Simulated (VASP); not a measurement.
# MgS in VASP: work function with PBE

Aim: the work function of MgS with PBE.

Everything below comes from runs of VASP 6.6.1. Logs are shortened: lines on timing, memory, paths and dates and some standing lists are left out, and cuts for length are marked.

**1. The slab as given**

The cell holds a slab with vacuum, 8 atoms: a = 3.670 Å, b = 3.670 Å, c = 21.785 Å, α = 90.00°, β = 90.00°, γ = 90.00°.

The cell was built by a generator and needn't be a form met in nature.

**2. Work function, PBE**

INCAR reads:

```
SYSTEM = MgS
ALGO = Normal
DIPOL = 0.5 0.5 0.500
EDIFF = 1E-7
ENCUT = 520
GGA = PE
IDIPOL = 3
ISIF = 2
ISMEAR = 0
KPAR = 2
LASPH = .True.
LCHARG = .True.
LDIPOL = .True.
LREAL = .False.
LVACPOTAV = .True.
LVHAR = .True.
LWAVE = .False.
NELM = 60
PREC = Accurate
SIGMA = 0.03
```

KPOINTS reads:

```
k-points
0
Gamma
  7 7 1
  0 0 0
```

POSCAR reads:

```
MgS                                     
1.0
    3.6698842000      0.0000000000      0.0000000000
    0.0000000000      3.6698842000      0.0000000000
    0.0000000000      0.0000000000     21.7850000000
  Mg              S             
     4     4
Direct
     0.0000000000000000    0.0000000000000000    0.3260760763299481
     0.5000000000000000    0.5000000000000000    0.4362867850780049
     0.0000000000000000    1.0000000000000000    0.5637132149219949
     0.5000000000000000    0.5000000000000000    0.6739239236700518
     0.5000000000000000    0.5000000000000000    0.3158386410935387
     0.0000000000000000    0.0000000000000000    0.4415990284938857
     0.5000000000000000    0.5000000000000000    0.5584009715061142
     0.0000000000000000    0.0000000000000000    0.6841613589064611
```

Potentials or basis: VASP PAW PBE potentials, release 64 (Mg, S).

The run is started by

```sh
cat potpaw_PBE.64/Mg/POTCAR potpaw_PBE.64/S/POTCAR > POTCAR
mpirun -np 2 vasp_std > vasp.out
```

OUTCAR:

```text
SYSTEM = MgS
   EDIFF = 1E-7
   ENCUT = 520
   GGA = PE
   ISIF = 2
   ISMEAR = 0
   LASPH = .True.
   LREAL = .False.
   NELM = 60
   PREC = Accurate

 ion  position               nearest neighbor table
   1  0.000  0.000  0.326-   6 2.52   5 2.60   5 2.60   5 2.60   5 2.60   2 3.54   2 3.54   2 3.54
                             2 3.54
   2  0.500  0.500  0.436-   6 2.60   6 2.60   6 2.60   6 2.60   5 2.62   7 2.66   1 3.54   1 3.54
                             1 3.54   1 3.54
   3  0.000  0.000  0.564-   7 2.60   7 2.60   7 2.60   7 2.60   8 2.62   6 2.66   4 3.54   4 3.54
                             4 3.54   4 3.54
   4  0.500  0.500  0.674-   7 2.52   8 2.60   8 2.60   8 2.60   8 2.60   3 3.54   3 3.54   3 3.54
                             3 3.54
   5  0.500  0.500  0.316-   1 2.60   1 2.60   1 2.60   1 2.60   2 2.62
   6  0.000  0.000  0.442-   1 2.52   2 2.60   2 2.60   2 2.60   2 2.60   3 2.66
   7  0.500  0.500  0.558-   4 2.52   3 2.60   3 2.60   3 2.60   3 2.60   2 2.66
   8  0.000  0.000  0.684-   4 2.60   4 2.60   4 2.60   4 2.60   3 2.62

  LATTYP: Found a simple tetragonal cell.
 ALAT       =     3.6698842000
 C/A-ratio  =     5.9361546067

  Lattice vectors:

 A1 = (   3.6698842000,   0.0000000000,   0.0000000000)
 A2 = (   0.0000000000,   3.6698842000,   0.0000000000)
 A3 = (   0.0000000000,   0.0000000000,  21.7850000000)

Analysis of symmetry for initial positions (statically):
=====================================================================
 Subroutine PRICEL returns:
 Original cell was already a primitive cell.

 Routine SETGRP: Setting up the symmetry group for a
 simple tetragonal supercell.

 Subroutine GETGRP returns: Found 16 space group operations
 (whereof  8 operations were pure point group operations)
 out of a pool of 16 trial point group operations.

The static configuration has the point symmetry C_4v.
 The point group associated with its full space group is D_4h.

Analysis of symmetry for dynamics (positions and initial velocities):
=====================================================================
 Subroutine PRICEL returns:
 Original cell was already a primitive cell.

 Routine SETGRP: Setting up the symmetry group for a
 simple tetragonal supercell.

 Subroutine GETGRP returns: Found 16 space group operations
 (whereof  8 operations were pure point group operations)
 out of a pool of 16 trial point group operations.

The dynamic configuration has the point symmetry C_4v.
 The point group associated with its full space group is D_4h.

 Subroutine INISYM returns: Found 16 space group operations
 (whereof  8 operations are pure point group operations),
 and found     1 'primitive' translations

----------------------------------------------------------------------------------------

                                     Primitive cell

  volume of cell :     293.4015

  direct lattice vectors                    reciprocal lattice vectors
     3.669884200  0.000000000  0.000000000     0.272488162  0.000000000  0.000000000
     0.000000000  3.669884200  0.000000000     0.000000000  0.272488162  0.000000000
     0.000000000  0.000000000 21.785000000     0.000000000  0.000000000  0.045903144

  length of vectors
     3.669884200  3.669884200 21.785000000     0.272488162  0.272488162  0.045903144

  position of ions in fractional coordinates (direct lattice)
     0.000000000  0.000000000  0.326076076
     0.500000000  0.500000000  0.436286785
     0.000000000  0.000000000  0.563713215
     0.500000000  0.500000000  0.673923924
     0.500000000  0.500000000  0.315838641
     0.000000000  0.000000000  0.441599028
     0.500000000  0.500000000  0.558400972
     0.000000000  0.000000000  0.684161359

  ion indices of the primitive-cell ions
   primitive index   ion index
                 1           1
                 2           2
                 3           3
                 4           4
                 5           5
                 6           6
                 7           7
                 8           8

----------------------------------------------------------------------------------------

 KPOINTS: k-points

Automatic generation of k-mesh.
 Grid dimensions read from file:
 generate k-points for:    7    7    1

 Generating k-lattice:

  Cartesian coordinates                     Fractional coordinates (reciprocal lattice)
     0.038926880  0.000000000  0.000000000     0.142857143  0.000000000  0.000000000
     0.000000000  0.038926880  0.000000000     0.000000000  0.142857143  0.000000000
     0.000000000  0.000000000  0.045903144     0.000000000  0.000000000  1.000000000

  Length of vectors
     0.038926880  0.038926880  0.045903144

  Shift w.r.t. Gamma in fractional coordinates (k-lattice)
     0.000000000  0.000000000  0.000000000

 Subroutine IBZKPT returns following result:
 ===========================================

 Found     10 irreducible k-points:

 Following reciprocal coordinates:
            Coordinates               Weight
  0.000000  0.000000  0.000000      1.000000
  0.142857  0.000000  0.000000      4.000000
  0.285714  0.000000  0.000000      4.000000
  0.428571  0.000000  0.000000      4.000000
  0.142857  0.142857  0.000000      4.000000
  0.285714  0.142857  0.000000      8.000000
  0.428571  0.142857  0.000000      8.000000
  0.285714  0.285714  0.000000      4.000000
  0.428571  0.285714  0.000000      8.000000
  0.428571  0.428571  0.000000      4.000000
   k-points           NKPTS =     10   k-points in BZ     NKDIM =     10   number of bands    NBANDS=     21
   number of dos      NEDOS =    301   number of ions     NIONS =      8
   total plane-waves  NPLWV = 127008
   dimension x,y,z NGX =    28 NGY =   28 NGZ =  162
   dimension x,y,z NGXF=    56 NGYF=   56 NGZF=  324
   ions per type =               4   4
   NGX,Y,Z   is equivalent  to a cutoff of  12.68, 12.68, 12.36 a.u.
   NGXF,Y,Z  is equivalent  to a cutoff of  25.37, 25.37, 24.73 a.u.
 SYSTEM =  MgS
   PREC   = accura    normal or accurate (medium, high low for compatibility)
   ISTART =      0    job   : 0-new  1-cont  2-samecut
   ICHARG =      2    charge: 1-file 2-atom 10-const
   ISPIN  =      1    spin polarized calculation?
   LNONCOLLINEAR =      F non collinear calculations
   LSORBIT =      F    spin-orbit coupling
   LASPH  =      T    aspherical Exc in radial PAW
   ENCUT  =  520.0 eV  38.22 Ry    6.18 a.u.   6.82  6.82 40.51*2*pi/ulx,y,z
   NELM   =     60;   NELMIN=  2; NELMDL= -5     # of ELM steps
   EDIFF  = 0.1E-06   stopping-criterion for ELM
   LREAL  =      F    real-space projection
   EDIFFG = 0.1E-05   stopping-criterion for IOM
   NSW    =      0    number of steps for IOM
   IBRION =     -1    ionic relax: 0-MD 1-quasi-New 2-CG
   NFREE  =      0    steps in history (QN), initial steepest desc. (CG)
   ISIF   =      2    stress and relaxation
   ISYM   =      2    0-nonsym 1-usesym 2-fastsym
   POTIM  = 0.5000    time-step for ionic-motion
   TEBEG  =    0.0;   TEEND  =   0.0 temperature during run
   PSTRESS=    0.0 pullay stress
   NELECT =      32.0000    total number of electrons
   NUPDOWN=      -1.0000    fix difference up-down
   EMIN   =  10.00;   EMAX   =-10.00  energy-range for DOS
   EFERMI =   0.00;   METHOD = LEGACY
   ISMEAR =     0;   SIGMA  =   0.03  broadening in eV -4-tet -1-fermi 0-gaus
   EFERMI_NEDOS =   21; number of points for ismear=-14 and -15
   IALGO  =     38    algorithm
   IMIX   =      4    mixing-type and parameters
     AMIX     =   0.40;   BMIX     =  1.00
     AMIX_MAG =   1.60;   BMIX_MAG =  1.00
  volume/ion in A,a.u.               =      36.68       247.50
  Fermi-wavevector in a.u.,A,eV,Ry     =   0.782175  1.478097  8.324018  0.611798
  Thomas-Fermi vector in A             =   1.885845
   LORBIT       =      0    0 simple, 1 ext, 2 COOP (PROOUT), +10 PAW based schemes
   GGA     = PE    functional components
   LHFCALC =     F    Hartree Fock is set to
   AEXX    =    0.0000 exact exchange contribution
   IVDW    =     0    specifies the selected vdW correction
   LEPSILON=     F    determine dielectric tensor
   LRPA    =     F    only Hartree local field effects (RPA)
 non-spin polarized calculation
 Gauss-broadening in eV      SIGMA  =   0.03
  energy-cutoff  :      520.00
  volume of cell :      293.40
 maximum number of plane-waves:      7931
 NGX is ok and might be reduce to    28
   NGX = 13   NGY = 13   NGZ = 81

 dipolmoment           0.000000      0.000000     -0.000000 electrons x Angstroem

 number of electron      32.0000007 magnetization

 dipolmoment           0.000000      0.000000      0.000000 electrons x Angstroem

 Free energy of the ion-electron system (eV)
  ---------------------------------------------------
  ext. energy  EPLUGINS =         0.00000000
  ---------------------------------------------------
  free energy    TOTEN  =       -33.36663512 eV

  energy without entropy =      -33.36663512  energy(sigma->0) =      -33.36663512

 E-fermi :  -1.0363     XC(G=0):  -5.2723

 val. band max:       -1.1833444676   @ k =   0.1429   0.0000   0.0000
 cond. band min:       1.9363673184   @ k =   0.4286   0.4286   0.0000
 fundamental gap:      3.1197117860
 Fermi energy:        -1.0363072147

 k-point     1 :       0.0000    0.0000    0.0000
  band No.  band energies     occupation
      1     -13.5315      2.00000
      2     -12.9785      2.00000
      3     -12.4355      2.00000
      4     -12.1408      2.00000
      5      -4.8643      2.00000
      6      -3.7814      2.00000
[... 13 lines left out ...]
     20       3.5064      0.00000
     21       3.6098      0.00000

 k-point     2 :       0.1429    0.0000    0.0000
  band No.  band energies     occupation
      1     -13.4065      2.00000
      2     -12.8740      2.00000
      3     -12.3561      2.00000
      4     -12.1009      2.00000
      5      -4.7864      2.00000
      6      -4.0405      2.00000
[... 184 lines left out ...]
 k-point    10 :       0.4286    0.4286    0.0000
  band No.  band energies     occupation
      1     -12.1276      2.00000
      2     -12.0660      2.00000
      3     -11.6527      2.00000
      4     -11.6499      2.00000
      5      -4.9318      2.00000
      6      -4.9156      2.00000
[... 13 lines left out ...]
     20       3.1405      0.00000
     21       3.9367      0.00000

------------------------ aborting loop because EDIFF is reached ----------------------------------------

  FORCE on cell =-STRESS in cart. coord.  units (eV):
  Direction    XX          YY          ZZ          XY          YZ          ZX
  --------------------------------------------------------------------------------------
  -------------------------------------------------------------------------------------
  Total       -1.7162637     -1.7162637      0.0787485      0.0000000      0.0000000     -0.0000000
  in kB       -9.3720009     -9.3720009      0.4300217      0.0000000      0.0000000     -0.0000000
  external PRESSURE =      -6.1046600 kB  Pullay stress =       0.0000000 kB

 VOLUME and BASIS-vectors are now :
 -----------------------------------------------------------------------------
  energy-cutoff  :      520.00
  volume of cell :      293.40
      direct lattice vectors                 reciprocal lattice vectors
     3.669884200  0.000000000  0.000000000     0.272488162  0.000000000  0.000000000
     0.000000000  3.669884200  0.000000000     0.000000000  0.272488162  0.000000000
     0.000000000  0.000000000 21.785000000     0.000000000  0.000000000  0.045903144

 POSITION                                       TOTAL-FORCE (eV/Angst)
 -----------------------------------------------------------------------------------
      0.00000      0.00000      7.10357         0.000000      0.000000     -0.009146
      1.83494      1.83494      9.50451         0.000000     -0.000000     -0.004204
      0.00000      0.00000     12.28049         0.000000      0.000000      0.004204
      1.83494      1.83494     14.68143         0.000000     -0.000000      0.009146
      1.83494      1.83494      6.88054         0.000000      0.000000     -0.005381
      0.00000      0.00000      9.62023         0.000000      0.000000      0.004817
      1.83494      1.83494     12.16477        -0.000000      0.000000     -0.004817
      0.00000      0.00000     14.90446         0.000000      0.000000      0.005381
 -----------------------------------------------------------------------------------
    total drift:                                0.000000     -0.000000      0.000000

  FREE ENERGIE OF THE ION-ELECTRON SYSTEM (eV)
  ---------------------------------------------------
  free  energy   TOTEN  =       -33.3666351247 eV

  energy  without entropy=      -33.3666351247  energy(sigma->0) =      -33.36663512

 vacuum level on the upper side and lower side of the slab         4.430         4.430
```

Wall time 69 s (2 MPI ranks of Intel Xeon Platinum 8259CL at 2.50GHz (Skylake/Cascade Lake), shared host); peak memory 0.36 GiB.

Results:

```
Free energy                            : -33.3666 eV
Largest force                          : 0.009 eV/Å
Band gap on the k mesh                 : 3.12 eV, indirect (least direct gap 3.31 eV)
Ionisation potential of the upper face : 5.61 eV
```

Forces on the atoms (eV/Å):
```
Mg   0.000  0.000 -0.009
Mg   0.000  0.000 -0.004
Mg   0.000  0.000  0.004
Mg   0.000  0.000  0.009
S    0.000  0.000 -0.005
S    0.000  0.000  0.005
S    0.000  0.000 -0.005
S    0.000  0.000  0.005
```

As with any semilocal functional, this PBE gap is likely too small.
